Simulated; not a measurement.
This run works on a generated trial structure, not on a known crystal.

Input and command of a plane-wave DFT calculation:

```yaml
crystal:
  lattice:
    - [3.2445033125, 0.0, 0.0]
    - [0.0, 17.651741723, 0.0]
    - [-0.0654373066, 0.0, 5.7311975081]
  atoms:
    - { symbol: Si, position: [0.2463437782, 0.9998343297, 0.348024923] }
    - { symbol: Si, position: [0.7536562218, 0.9998343297, 0.651975077] }
    - { symbol: Sn, position: [0.2770363662, 0.1491927594, 0.2420309269] }
    - { symbol: Sn, position: [0.7229636338, 0.1491927594, 0.7579690731] }
    - { symbol: Sn, position: [0.70458753, 0.8508565639, 0.7589759294] }
    - { symbol: Sn, position: [0.29541247, 0.8508565639, 0.2410240706] }
    - { symbol: Sn, position: [0.8100314139, 0.6754396855, 0.7497588046] }
    - { symbol: Sn, position: [0.1899685861, 0.6754396855, 0.2502411954] }
    - { symbol: Sn, position: [0.3102578386, 0.5006213947, 0.2495793314] }
    - { symbol: Sn, position: [0.6897421614, 0.5006213947, 0.7504206686] }
    - { symbol: Sn, position: [0.8045798687, 0.3243862596, 0.7502132275] }
    - { symbol: Sn, position: [0.1954201313, 0.3243862596, 0.2497867725] }
basis:
  ecutwfc: 420
kpoints:
  mp_grid: { grid: [6, 1, 4] }
hamiltonian:
  xc: pbe
scf:
  occupations: { method: gaussian, width: 0.1 }
  lower_state_search: "off"
output:
  forces: true
  stress: true
  eigenvalues: true
relax:
  adjacent_minimum: "off"
  f_tol: 0.04
  max_steps: 70
  cell: { stress_tol: 0.4 }
```

```bash
dft run input.yaml --threads 1 --pin off --max-ram 2560MiB --backend cpu --events-out ev --progress --plain --runs-dir out
```

Processor: Intel(R) Xeon(R) 6975P-C (Granite Rapids), 1 thread, on a host shared with other jobs.

Problem. Estimate time, memory and problem size.

Solution. About 120 s, peak memory 0.72 GiB. It solves 89 bands at 14 k points (after reduction by symmetry) with about 6339 plane waves (on the last cell), in 36 SCF iterations over 5 ionic steps.
